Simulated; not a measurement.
ZnSe built on the zincblende prototype, relaxed with r2SCAN, was run in a PAW code under altered settings. All numbers are computed, without spin polarisation but where a row says otherwise.

```
CELL_PARAMETERS angstrom
0.00000 2.83242 2.83242
2.83242 0.00000 2.83242
2.83242 2.83242 0.00000
ATOMIC_POSITIONS crystal
Zn 0.00000 0.00000 0.00000
Se 0.25000 0.25000 0.25000
```

The base run's other keys:
```yaml
kpoints:
  mp_grid: { grid: [6, 6, 6] }
hamiltonian:
  xc: pbe
scf:
  occupations: { method: fixed }
  n_extra_bands: 4
```

It takes 6 iterations with 893 plane waves at 420 eV and 16 k points, and leaves a mean stress of +2.22 GPa. The gap over this mesh is 1.293 eV. It ran on 4 threads of Arm Neoverse N1, on a shared host.

Outcomes, with energy and stress as changes against the base:
```
                               setting            outcome  ΔF (meV/atom)  Δ mean stress (GPa)  gap on the mesh (eV)  iterations  wall time
scf.occupations: methfessel_paxton 0.2          converged            0.0                 0.00                 1.293           6     0.96 s
      scf.occupations: fermi_dirac 0.5          converged          -15.8                +0.37                 1.298           8      1.1 s
kpoints.mp_grid.shift: [0.5, 0.5, 0.5]  converged, warned           -3.0                -0.02                 1.973           6      1.3 s
                         accuracy: low          converged            0.0                 0.00                 1.293           6     0.96 s
                  scf.n_extra_bands: 1          converged            0.0                 0.00                 1.293           6     0.96 s
     scf.mixing.preconditioner: kerker          converged            0.0                 0.00                 1.293           8      1.3 s
           scf.eigensolver.kind: dense          converged            0.0                 0.00                 1.293           6       34 s
                    basis.ecutwfc: 300  converged, warned            +72                +0.17                 1.306           6     0.75 s
          hamiltonian.dispersion: d3bj          converged           -323                -2.53                 1.293           6        1 s
                    basis.ecutwfc: 350  converged, warned           +4.9                +0.08                 1.291           6        1 s
       kpoints.mp_grid.grid: [8, 8, 1]  converged, warned           +998                +8.68                 1.130           7      1.4 s
       kpoints.mp_grid.grid: [5, 5, 5]          converged           +6.5                +0.07                 1.290           6     0.98 s
                  scf.mixing.beta: 1.0          converged            0.0                 0.00                 1.293           6      1.2 s
    scf.convergence.dr2_threshold: 1.0  converged, warned            0.0                  0.0                 1.293           6      1.2 s
                       scf.max_iter: 2      not converged              –                    –                     –           2     0.98 s
```
A dash marks a value that wasn't obtained or can't be compared. Stress is positive in compression. Its mean hides that meshes of lower symmetry stress the axes unequally. The base took 1.3 s.

- kpoints.mp_grid.shift: [0.5, 0.5, 0.5]. The free energy moves by -3.0 meV an atom, the mean stress by -0.02 GPa and the gap on the mesh by +0.680 eV (to 1.973). The mesh breaks the crystal's symmetry, so the stress, and any force that symmetry no longer fixes, lose it too. The gap changes mostly because other points are sampled; a mesh that misses a band edge overestimates it. Warned: symmetry narrowed by mesh.
- basis.ecutwfc: 300. 537 plane waves in place of 893. The free energy moves by +72 meV an atom, the mean stress by +0.17 GPa and the gap on the mesh by +0.013 eV (to 1.306). The basis is too small: these are errors of the cutoff. Warned: cutoff below recommended.
- hamiltonian.dispersion: d3bj. The free energy moves by -323 meV an atom, the mean stress by -2.53 GPa and the gap on the mesh by 0.000 eV (to 1.293). A pairwise correction adds to energy, forces and stress and leaves the bands alone.
- basis.ecutwfc: 350. 645 plane waves in place of 893. The free energy moves by +4.9 meV an atom, the mean stress by +0.08 GPa and the gap on the mesh by -0.002 eV (to 1.291). The basis is too small: these are errors of the cutoff. Warned: cutoff below recommended.
- kpoints.mp_grid.grid: [8, 8, 1]. The free energy moves by +998 meV an atom, the mean stress by +8.68 GPa and the gap on the mesh by -0.162 eV (to 1.130). The mesh breaks the crystal's symmetry, so the stress, and any force that symmetry no longer fixes, lose it too. The mesh is too coarse. Warned: symmetry narrowed by mesh.
- scf.convergence.dr2_threshold: 1.0. It converges in 6 iterations, as the base does. Even so loose a threshold leaves the results unchanged here, which can't be counted on. Warned: force scf threshold loose, stress scf threshold loose.
- scf.max_iter: 2. The calculation stopped without meeting its thresholds. It stopped after 2 iterations; the base needs 6. Nothing that it printed is a property of the solid. Error: did not converge after 2 iterations: dr2 = 2.20e-5 (threshold 1.00e-7), under the density mixer `msr1`, which `scf.mixing.algorithm: auto` chose by the deck's other keys (type `scf.mixing.algorithm: msr1` to keep it) […]

Within 1 meV an atom, 0.1 GPa and 0.005 eV of the base stay: scf.occupations: methfessel_paxton 0.2; accuracy: low; scf.n_extra_bands: 1; scf.mixing.preconditioner: kerker; scf.eigensolver.kind: dense; scf.mixing.beta: 1.0; scf.convergence.dr2_threshold: 1.0.

Spin-orbit coupling is left out.
